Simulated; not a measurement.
Theory: DFT PBE, scalar-relativistic, plane waves, PAW. Each cell gets a short relaxation within its symmetry: 420 eV, a coarse mesh through Γ, smearing of 0.2 eV, at most 16 steps to 0.08 eV/Å and 0.8 GPa. No spin polarisation. Energies are free energies per atom, good to about 0.1 eV/atom between metallic cells, end volumes are rough, and groups of ends are read at 0.1 Å.

Two trial cells of BeCd₃Te₄, not yet relaxed:

A.

```
CELL_PARAMETERS angstrom
-3.89221 3.89221 3.89221
3.89221 -3.89221 3.89221
3.89221 3.89221 -3.89221
ATOMIC_POSITIONS crystal
Be 0.00000 0.00000 0.00000
Cd 0.00000 0.50000 0.50000
Cd 0.50000 0.00000 0.50000
Cd 0.50000 0.50000 0.00000
Te 0.36000 0.36000 0.36000
Te 0.64000 0.00000 0.00000
Te 0.00000 0.00000 0.64000
Te 0.00000 0.64000 0.00000
```

B.

```
CELL_PARAMETERS angstrom
4.00505 0.00000 0.00000
-2.00252 3.46847 0.00000
0.00000 0.00000 13.11568
ATOMIC_POSITIONS crystal
Be 0.00000 0.00000 0.99853
Cd 0.66667 0.33333 0.25949
Cd 0.66667 0.33333 0.73801
Cd 0.00000 0.00000 0.49822
Te 0.66667 0.33333 0.07996
Te 0.66667 0.33333 0.55597
Te 0.00000 0.00000 0.31644
Te 0.00000 0.00000 0.79518
```

Question: Which is lower as given, and which after relaxing?

Answer: As given, A is lower by 0.96 eV/atom. Relaxed, B is lower by 0.23 eV/atom, so the order turns round. A goes from I-43m at 29.5 Å³/atom to I-43m at 26.3 Å³/atom and gains 0.04 eV/atom. B goes from P3m1 at 22.8 Å³/atom to P3m1 at 32.7 Å³/atom and gains 1.23 eV/atom. The closest pair in A goes from Be–Te at 2.43 Å to Be–Te at 2.47 Å. The closest pair in B goes from Cd–Te at 2.35 Å to Be–Te at 2.45 Å. At the end: counting Te atoms around Be and Cd (those within 1.25 times the shortest such distance or 1.15 times the sum of covalent radii; a plus sign parts nearer from farther groups), A has Be 4, Cd 4+4 and B has Be 1+3, Cd 4.

Spin–orbit coupling, which can matter for Te, is left out.

Run times: of two of the runs behind this (PBE cell relaxation; inputs of 8 atoms), the shorter needed 21 s of wall time and the longer 2.9 min, on one thread of Intel Xeon Platinum 8259CL (Skylake/Cascade Lake). Launch command: `dft run input.yaml --threads 1 --pin off --max-ram 2560MiB --backend cpu --events-out ev --progress --plain --runs-dir out`. The hosts were shared, and the program was a development build.
